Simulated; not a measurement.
These are results of DFT PBE, scalar-relativistic, plane waves, PAW, and for the lanthanide a 4f-in-core norm-conserving potential, in the program, not measurements. Settings: cutoff 630 eV, Γ-centred meshes spaced at most about 0.3 Å⁻¹, and about 0.25 Å⁻¹ or finer for metals (2π included), Gaussian smearing. No spin polarisation.

These are static total energies at zero pressure.

Two forms of DyAs4Os were relaxed alike.

A.

```
Dy As Os
1.0
    -2.37118    2.37118    5.47934
     2.37118   -2.37118    5.47934
     2.37118    2.37118   -5.47934
Dy As Os
1 4 1
Direct
  0.50000 0.50000 0.00000
  0.86523 0.36523 0.50000
  0.63477 0.13477 0.50000
  0.13477 0.63477 0.50000
  0.36523 0.86523 0.50000
  0.00000 0.00000 0.00000
```

B.

```
Dy As Os
1.0
     4.09288    0.00000    0.00000
     0.00000    4.09288    0.00000
     0.00000    0.00000    7.55222
Dy As Os
1 4 1
Direct
  0.00000 0.00000 0.00000
  0.50000 0.00000 0.70956
  0.00000 0.50000 0.29044
  0.50000 0.00000 0.29044
  0.00000 0.50000 0.70956
  0.50000 0.50000 0.50000
```

Question: Which would you expect to be lower, and how large is the difference?

Answer: B is lower, by 215 meV/atom. A has space group I4/mmm (No. 139), 20.5 Å³/atom and no gap on its mesh; B has space group P4/mmm (No. 123), 21.1 Å³/atom and no gap. Counting As atoms around Dy and Os (those within 1.25 times the shortest such distance or 1.15 times the sum of covalent radii, 1.27 where that leaves under three), A and B both have Dy 8, Os 8. A holds As–As pairs (shortest 2.53 Å); in B the shortest As–As distance is 2.89 Å, near bonding range too. Both come from invented guesses.

Spin–orbit coupling, which can matter for Os, is left out. Cells relaxed within their symmetry can be saddle points.

The lanthanide is trivalent by construction, without f bands, f moments or other valences.
